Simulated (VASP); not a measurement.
Wanted: the native input for a VASP 6.6.1 run.

- Task: relaxation of cell and atoms
- Functional: PBE
- Potentials or basis: VASP PAW PBE potentials, release 64 (Ga_d, Sb)
- Cutoff: 520 eV
- k mesh: 5 × 5 × 5
- Occupations: gaussian, width 0.15 eV
- Spin: no spin polarisation
- Further INCAR settings: PREC = Normal; ALGO = Fast; EDIFF = 0.0001; IBRION = 2; EDIFFG = -0.08; NSW = 24; ISIF = 3

The structure of Ga3Sb lies in POSCAR:

```
Ga3Sb
1.0
    5.0737035900      0.0000000000      0.0000000000
   -2.5368518000      4.3939562000      0.0000000000
    0.0000000000      0.0000000000      4.2786443000
Ga Sb
3 1
Direct
    0.3333333300      0.6666666700      0.0000000000
    0.6666666700      0.3333333300      0.0000000000
    0.0000000000      0.0000000000      0.0000000000
    0.0000000000      0.0000000000      0.5000000000
```

The cell was built by a generator and needn't be a form met in nature.

One way to write it, as run:

INCAR

```
SYSTEM = Ga3Sb
  ALGO = Fast
  EDIFF = 1E-4
  EDIFFG = -0.08
  ENCUT = 520
  GGA = PE
  IBRION = 2
  ISIF = 3
  ISMEAR = 0
  LASPH = .TRUE.
  LCHARG = .FALSE.
  LREAL = .FALSE.
  LWAVE = .FALSE.
  NELM = 60
  NSW = 24
  PREC = Normal
  SIGMA = 0.15
```

KPOINTS

```
k-points
0
G
  5 5 5
  0 0 0
```

Potentials or basis: VASP PAW PBE potentials, release 64 (Ga_d, Sb).

Launch:

```sh
$ cat potpaw_PBE.64/Ga_d/POTCAR potpaw_PBE.64/Sb/POTCAR > POTCAR
$ mpirun -np 1 vasp_std > vasp.out
```

It gave:

The relaxed volume is 27.96 Å³/atom and the relaxed cell is a = 4.913 Å, b = 4.913 Å, c = 5.351 Å, α = 90.00°, β = 90.00°, γ = 120.00°. The space group after relaxing (to 0.05 Å) is P6/mmm (No. 191) and the energy gained by relaxing is 706.5 meV/atom. The ionic steps are 12 and the pressure after relaxing is 0.0 GPa. The band gap on the k mesh is none (metal or under the smearing width).

Caveat: the volume moved by over 15 % at a fixed basis, so the end points are rough.

Wall time 75 s on 1 thread of Intel(R) Xeon(R) 6975P-C (Granite Rapids) (shared host), peak memory 0.16 GiB.
